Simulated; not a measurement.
All numbers below come from an electronic-structure code, DFT PBE, scalar-relativistic, plane waves, PAW. All cells share a 420 eV cutoff and Γ-centred k meshes spaced at most about 0.3 Å⁻¹ (about 0.25 or finer for metals, 2π included). No spin polarisation.

These are static total energies at zero pressure.

**Question.** Order these relaxed structures of Ge₇I by energy, lowest first, with the energy over the lowest of them.
A.

```
Ge I
1.0
     5.22850    3.01867    2.18292
    -5.22850    3.01867    2.18292
     0.00000   -6.03735    2.18292
Ge I
7 1
Direct
  0.23971 0.76029 0.50000
  0.50000 0.23971 0.76029
  0.76029 0.50000 0.23971
  0.76029 0.23971 0.50000
  0.50000 0.76029 0.23971
  0.23971 0.50000 0.76029
  0.50000 0.50000 0.50000
  0.00000 0.00000 0.00000
```

B.

```
Ge I
1.0
     0.00000    4.42428    4.42428
     4.42428    0.00000    4.42428
     4.42428    4.42428    0.00000
Ge I
7 1
Cartesian
  0.0000 2.2121 2.2121
  4.4243 2.2121 2.2121
  2.2121 0.0000 2.2121
  2.2121 4.4243 2.2121
  2.2121 2.2121 0.0000
  2.2121 2.2121 4.4243
  4.4243 4.4243 4.4243
  0.0000 0.0000 0.0000
```

C.

```
Ge I
1.0
     7.57684    0.00000    0.00000
     0.00000    7.57684    0.00000
     0.00000    0.00000    7.57684
Ge I
7 1
Direct
  0.17852 0.50000 0.50000
  0.82148 0.50000 0.50000
  0.50000 0.17852 0.50000
  0.50000 0.82148 0.50000
  0.50000 0.50000 0.17852
  0.50000 0.50000 0.82148
  0.50000 0.50000 0.50000
  0.00000 0.00000 0.00000
```

D.

```
Ge I
1.0
     6.41647    0.00000    0.00000
    -3.20823    5.55682    0.00000
     0.00000    0.00000    4.99388
Ge I
7 1
Direct
  0.96764 0.48382 0.00000
  0.51618 0.03236 0.00000
  0.51618 0.48382 0.00000
  0.19336 0.80664 0.50000
  0.19336 0.38672 0.50000
  0.61328 0.80664 0.50000
  0.66667 0.33333 0.50000
  0.00000 0.00000 0.00000
```

**Answer.** A (0 meV/atom), D (203 meV/atom), B (265 meV/atom), C (919 meV/atom). Forms: A R-3m; D P-6m2; B Fm-3m; C Pm-3m. Counting Ge atoms around I (those within 1.25 times the shortest such distance or 1.15 times the sum of covalent radii; a plus sign parts nearer from farther groups; the shortest distance is added where it exceeds 1.18 times the sum of covalent radii): A has I 2+12 from 3.3 Å; D has I 12 from 3.2 Å; B has I 12 from 3.1 Å; C has I 24+8 from 5.5 Å. A holds Ge–Ge chains (shortest 2.55 Å); C holds Ge–Ge units of three or more atoms (shortest 2.44 Å) (bonds between like non-metal atoms; other contacts aren't counted). All come from invented guesses. Even the lowest of the cells shown lies +0.23 eV/atom against the elements.

Spin–orbit coupling, which can matter for I, is left out. Cells relaxed within their symmetry can be saddle points. Some structure types and database cells were kept out of the candidates from the start, so a known form may be missing.
